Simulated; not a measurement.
**Calculated with an electronic-structure code: SbPbBrO2, settings compared**

Input:

```yaml
crystal:
  lattice:
    - [5.756158, 0.0, 0.0]
    - [2.878079, -6.289858, 0.0]
    - [0.0, 0.0, -5.596921]
  atoms:
    - { symbol: Pb, position: [0.3812, 0.2376, 0.75] }
    - { symbol: Pb, position: [0.6188, 0.7624, 0.25] }
    - { symbol: Sb, position: [0.0795, 0.841, 0.75] }
    - { symbol: Sb, position: [0.9205, 0.159, 0.25] }
    - { symbol: O, position: [0.2183, 0.0, 0.0] }
    - { symbol: O, position: [0.7817, 0.0, 0.5] }
    - { symbol: O, position: [0.7817, 0.0, 0.0] }
    - { symbol: O, position: [0.2183, 0.0, 0.5] }
    - { symbol: Br, position: [0.7458, 0.5084, 0.75] }
    - { symbol: Br, position: [0.2542, 0.4916, 0.25] }
  symmetry: { tolerance: 0.0003 }
kpoints:
  mp_grid: { grid: [4, 4, 3], shift: [0, 0, 0] }
magnetization:
  spin_polarized: false
scf:
  occupations: { method: fermi_dirac, width: 0.1249 }
hamiltonian:
  pseudopotentials: { kind: paw }
  xc: r2scan
basis:
  ecutwfc: 500
output:
  forces: true
  stress: true
  eigenvalues: true
  write_density: true
  write_potential: true
  elf: true
  volumetric_format: npy
```

The command:

```bash
dft run input.yaml --threads 1 --pin off --max-ram 2560MiB --backend cpu --events-out ev --progress --plain --runs-dir out
```

Origin of the cell: a known structure type with other elements, at an estimated volume, so it need not be a known compound.

Output of this run (shortened):

```
SCF iter   1: F=—  HF=-44702.798264 eV  Δρ=6.83e-3  dr2=8.76e-2  dr2_τ=2.11e-1
SCF iter   2: F=—  HF=-44702.925470 eV  Δρ=3.71e-3  dr2=1.85e-2  dr2_τ=1.50e-3  defer=33
SCF iter   3: F=—  HF=-44702.925034 eV  Δρ=8.91e-4  dr2=1.37e-3  dr2_τ=1.71e-4  defer=33
SCF iter   4: F=—  HF=-44702.925157 eV  Δρ=3.31e-4  dr2=1.73e-4  dr2_τ=2.18e-5  defer=33
SCF iter   5: F=—  HF=-44702.925166 eV  Δρ=1.21e-4  dr2=2.82e-5  dr2_τ=2.31e-6  defer=33
SCF iter   6: F=—  HF=-44702.925166 eV  Δρ=2.90e-5  dr2=1.58e-6  dr2_τ=6.23e-8  defer=33
SCF iter   7: F=-44702.925167 eV  HF=-44702.925167 eV  Δρ=4.52e-6  dr2=4.22e-8  dr2_τ=2.49e-9
SCF 1 converged in 7 iterations: F = -44702.925167 eV  dr2 = 4.22e-8
SCF converged after 7 iterations
Free energy (F): -44702.925167 eV
Harris-Foulkes:  -44702.925167 eV  (|F-HF|=3.36e-8)
Internal energy: -44702.925098 eV  (E = F + TS)
E sigma→0 (E₀):  -44702.925132 eV
Entropy (-TS):   -0.000069 eV (-0.007 meV/atom)
Fermi energy:    8.469968 eV
--- Per-component energies (eV) ---
  E_band       = -574.996616
  E_kinetic    = 1953.095662
  E_local      = -8186.700278  (includes V_loc(G=0)·N_el)
  E_nonlocal   = 1759.614555
  E_hartree    = 3414.833086
  E_xc         = -1467.512586
  E_vxc        = -1147.017297  (∫ρ·V_xc dr)
  E_paw        = -35244.179255  (= ΣΔE_a)
  E_vpaw       = -1856.373211  (= ΣTr[D̂ρ^β])
  E_aug_tail   = 0.004097  (compensation charges beyond the density's cutoff)
  E_vtau       = 72.708321  (kinetic-family band-sum trace: ∫τ·v_τ [+ j·A + Jᵃ·Aᵃ] dr)
  E_ewald      = -6934.579307
  E_core_change = 2.498928  (= ΣΔE_core)
  E_smearing   = -0.000069  (= −TS)
  Σ components = -44702.925167   (vs F -44702.925167, Δ=0.00e0)
--- Forces (eV/Å), atoms counted from 1 ---
  atom   1  Pb     0.000000     0.819406     0.000000
[… 4 lines left out …]
  atom   6  O     -0.300686     0.000000    -0.000000
  atom   7  O     -0.300686     0.000000     0.000000
  atom   8  O      0.300686    -0.000000     0.000000
  atom   9  Br     0.000000    -0.088366    -0.000000
  atom  10  Br     0.000000     0.088366     0.000000
  max |Σ_I F_I| component: 0.00e0 eV/Å
--- Stress (GPa, compression-positive) ---
       -1.688115      -0.000000      -0.000000
       -0.000000      -2.537358      -0.000000
       -0.000000      -0.000000      -4.173247
  P = ⅓ Tr σ = -2.7996 GPa (-27.996 kbar)
```

The same input was run again with these changes:

1. `hamiltonian.xc` r2scan → lda
2. `hamiltonian.xc` r2scan → pbe; `crystal.symmetry` { tolerance: 0.0003 } → { detect: false }; `kpoints.mp_grid.shift` [0, 0, 0] → [0.5, 0.5, 0.5]
3. `scf.mixing.preconditioner` default → ldos; `scf.algorithm` default → direct_min
4. `basis.ecutrho_ratio` default → 4; `total_charge` default → 1

```
 run        end  SCF iterations  P (GPa)  max force component (eV/Å)  moment (μB)  ΔE(σ→0) (meV/atom)
base  converged               7    -2.80                       1.320            –                   0
   1  converged               7    -6.22                       1.171            –                   –
   2  converged               6     0.09                       0.666            –                   –
   3  converged               6    -2.80                       1.320            –                0.00
   4  converged              10        –                       2.125            –                   –
```

Energies are compared only where functional, datasets, charge and starting cell are the same.

Caveats of the base run: no spin-orbit coupling, though heavy elements are present.

Run 4: charged cell with a uniform background, whose pressure depends on convention; no moments, though an odd count or open d shells may carry them; the k mesh is coarse if the cell is a metal.

Time of the base run: 29 s on 1 thread of Arm Neoverse V2 (shared host), peak memory 0.97 GiB, from the program's own first density.
